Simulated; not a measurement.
Level of theory: DFT PBE, scalar-relativistic, plane waves, PAW. Settings: cutoff 420 eV, Γ-centred meshes spaced at most about 0.3 Å⁻¹, and about 0.25 Å⁻¹ or finer for metals (2π included), Gaussian smearing. No spin polarisation.

The zero of energy is the elements' standard structures at the same level; no fitted shifts are applied.

Temperature and zero-point effects are left out. Only the structures computed here compete, so a lower one can exist. The reference form of S is held partly by dispersion forces, which this level lacks.

A search for Cd₄S₃ gave 6 distinct relaxed structures. Coordination counts S atoms around Cd (those within 1.25 times the shortest such distance or 1.15 times the sum of covalent radii, 1.27 where that leaves under three; a slash parts the counts of unlike sites). Cells relaxed within their symmetry can be saddle points.

Question: What is the best candidate for Cd₄S₃?

Answer: The one with space group P3m1 (No. 156), reached from: a cell proposed by chemical analogy. It has a = 4.099 Å, c = 12.719 Å, 26.4 Å³/atom, a gap of 0.05 eV on the mesh. Cd on its first site has 4 S at 2.54–2.55 Å; Cd on its second site is surrounded by 3 S at 2.63 Å and 3 Cd at 3.12 Å; Cd on its third site is surrounded by 4 S at 2.54–2.55 Å; around S on its first site lie 4 Cd at 2.54–2.55 Å; 3 more sites not described. Its energy over the elements is −0.438 eV/atom. It lies below the elements, which doesn't yet make it stable against other compounds or structures. An observed structure of this formula, if there is one, may be missing.

```xyz
7
Lattice="4.0994 0.0000 0.0000 -2.0497 3.5502 0.0000 0.0000 0.0000 12.7187" Properties=species:S:1:pos:R:3 pbc="T T T"
Cd    0.0000    0.0000    7.0702
Cd    0.0000    2.3668   10.7562
Cd    0.0000    2.3668    3.5842
Cd    0.0000    0.0000    0.0718
S     0.0000    2.3668    6.1198
S     0.0000    0.0000    9.6135
S     0.0000    0.0000    2.6397
```

Question: How much higher is the P-3m1 structure with 21.8 Å³/atom and coordination Cd 3/6 (reached from: Nb3S4 type (P-3m1))?

Answer: 105 meV/atom. It has no gap on its mesh.

Question: How much higher is the P-43m structure with 24.8 Å³/atom and coordination Cd 3 (reached from: a cell proposed by chemical analogy)?

Answer: 46 meV/atom. Its gap on the mesh is 0.60 eV.
